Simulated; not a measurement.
**Structure search for Ti2Te2Pt**

Level of theory: DFT PBE, scalar-relativistic, plane waves, PAW. All cells share a 420 eV cutoff and Γ-centred k meshes spaced at most about 0.3 Å⁻¹ (about 0.25 or finer for metals, 2π included). Cells run with spin keep no moment; the others have no spin polarisation.

The zero of energy is the elements' standard structures at the same level; no fitted shifts are applied.

These are static total energies at zero pressure. Only the structures computed here compete, so a lower one can exist. No dispersion correction is applied, so the spacing and binding between layers, chains or molecules are poorly described (P-3m1), and this can change margins and order among such cells. These runs have no spin–orbit coupling, which can matter for Pt and Te. The reference form of Te is held partly by dispersion forces, which this level lacks.

Invented guesses were relaxed alike, and ends that match in structure were merged. ΔE counts from the first row. Coordination counts Te atoms around Pt and Ti (those within 1.25 times the shortest such distance or 1.15 times the sum of covalent radii; a plus sign parts nearer from farther groups; the shortest distance is added where it is long for a bond). The ends were matched against large subsets of the Crystallography Open Database and the Materials Project, so a missing match doesn't prove that a structure is unreported.

```json
{"#": "1", "reached from": "Zr2SN2 type (P-3m1)", "type and space group": "P-3m1 (No. 164)", "atoms": "5", "Å³/atom": "25.6", "coordination": "Ti 3+1, Pt 6 from 3.3 Å", "ΔE (meV/atom)": "0", "gap on mesh (eV)": "0.00", "in databases": "no match"}
{"#": "2", "reached from": "BaP2Pd2 type (P4/mmm)", "type and space group": "P4/mmm (No. 123)", "atoms": "5", "Å³/atom": "22.3", "coordination": "Ti 4, Pt 8", "ΔE (meV/atom)": "722", "gap on mesh (eV)": "0.00", "in databases": "no match"}
{"#": "3", "reached from": "random cell", "type and space group": "P6/mmm (No. 191)", "atoms": "5", "Å³/atom": "23.8", "coordination": "Ti 2, Pt 12 from 4.0 Å", "ΔE (meV/atom)": "769", "gap on mesh (eV)": "0.00", "in databases": "no match"}
```

The lowest: Space group P-3m1 (No. 164), trigonal, a = 4.355 Å, c = 7.791 Å. Ti has 3 Pt at 2.68 Å, 3 Te at 2.82 Å, 1 Te at 3.11 Å and 3 Ti at 3.11 Å; Te is surrounded by 3 Ti at 2.82 Å, 1 Ti at 3.11 Å and 3 Pt at 3.33 Å; Pt is surrounded by 6 Ti at 2.68 Å and 6 Te at 3.33 Å. Its energy over the elements is −0.50 eV/atom. A negative formation energy is needed for stability but isn't enough: competing phases decide. An observed structure of this formula, if there is one, may be missing.

```yaml
crystal:
  lattice:
    - [4.35516, 0.00000, 0.00000]
    - [-2.17758, 3.77168, 0.00000]
    - [0.00000, 0.00000, 7.79118]
  atoms:
    - { symbol: Ti, position: [0.66667, 0.33333, 0.11764] }
    - { symbol: Ti, position: [0.33333, 0.66667, 0.88236] }
    - { symbol: Te, position: [0.33333, 0.66667, 0.28098] }
    - { symbol: Te, position: [0.66667, 0.33333, 0.71902] }
    - { symbol: Pt, position: [0.00000, 0.00000, 0.00000] }
```

The second: Space group P4/mmm (No. 123), tetragonal, a = 3.811 Å, c = 7.671 Å. Ti has 4 Ti at 2.69 Å and 4 Te at 2.85 Å; around Te lie 4 Ti at 2.85 Å and 4 Pt at 3.19 Å; Pt is surrounded by 8 Te at 3.19 Å. Counting Te atoms around Pt and Ti, the first has Ti 3+1, Pt 6 from 3.3 Å and the second has Ti 4, Pt 8. Cells relaxed within their symmetry can be saddle points.

```cif
data_structure
_symmetry_space_group_name_H-M 'P 1'
_symmetry_Int_Tables_number 1
_cell_length_a 3.8109
_cell_length_b 3.8109
_cell_length_c 7.6710
_cell_angle_alpha 90.000
_cell_angle_beta 90.000
_cell_angle_gamma 90.000
_cell_volume 111.40
loop_
_atom_site_label
_atom_site_type_symbol
_atom_site_fract_x
_atom_site_fract_y
_atom_site_fract_z
_atom_site_occupancy
Ti1 Ti 0.50000 0.00000 0.50000 1
Ti2 Ti 0.00000 0.50000 0.50000 1
Te1 Te 0.50000 0.50000 0.77715 1
Te2 Te 0.50000 0.50000 0.22285 1
Pt1 Pt 0.00000 0.00000 0.00000 1
```

Some structure types and database cells were kept out of the candidates from the start, so a known form may be missing.
